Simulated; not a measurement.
## Li3P

```yaml
crystal:
  lattice:
    - [0.00000, 2.96751, 2.96751]
    - [2.96751, 0.00000, 2.96751]
    - [2.96751, 2.96751, 0.00000]
  atoms:
    - { symbol: P, position: [0.00000, 0.00000, 0.00000] }
    - { symbol: Li, position: [0.50000, 0.50000, 0.50000] }
    - { symbol: Li, position: [0.25000, 0.25000, 0.25000] }
    - { symbol: Li, position: [0.75000, 0.75000, 0.75000] }
```

Atoms are numbered in the order listed.

The cell was built from the D03 type and relaxed in the same program, and has space group Fm-3m; it needn't be a known or the stable phase.

Levels of theory: DFT, PBE, all-electron LAPW, scalar-relativistic; DFT, PBE, PAW with the program's default frozen-core files, scalar-relativistic.

For LAPW: a Γ-centred 11×11×11 k mesh, Fermi–Dirac smearing of 0.05 eV, basis error target 1 meV/atom, no spin polarisation. PAW takes a cutoff of 420 eV at this cell. The runs share mesh, smearing and spin set-up. Values come from LAPW unless marked.

| Property | Result |
| --- | --- |
| Band gap | 1.51 eV, indirect from Γ to X (0.5, 0, 0.5) |
| Smallest direct gap on the path | 3.28 eV |
| Volume per atom | 13.07 Å³ |
| Pressure at this cell | 0.01 GPa |

(1) Predict this quantity. Bader charges (from the PAW run).

(2) Löwdin charges (with 0.26 e of the cell spilling out of the atomic basis, so their sizes and signs hang on that basis): what does the calculation give?

## Answers

(1) P1 -2.50, Li2 +0.84, Li3 +0.83 e.

(2) P1 -1.48, Li2 0.59, Li3 0.58 e.

Cost: of two timed runs behind this (inputs of 4 atoms), the shorter needed 7.8 s of wall time and the longer 21 s, on one thread (processor not recorded). The program was a development build.
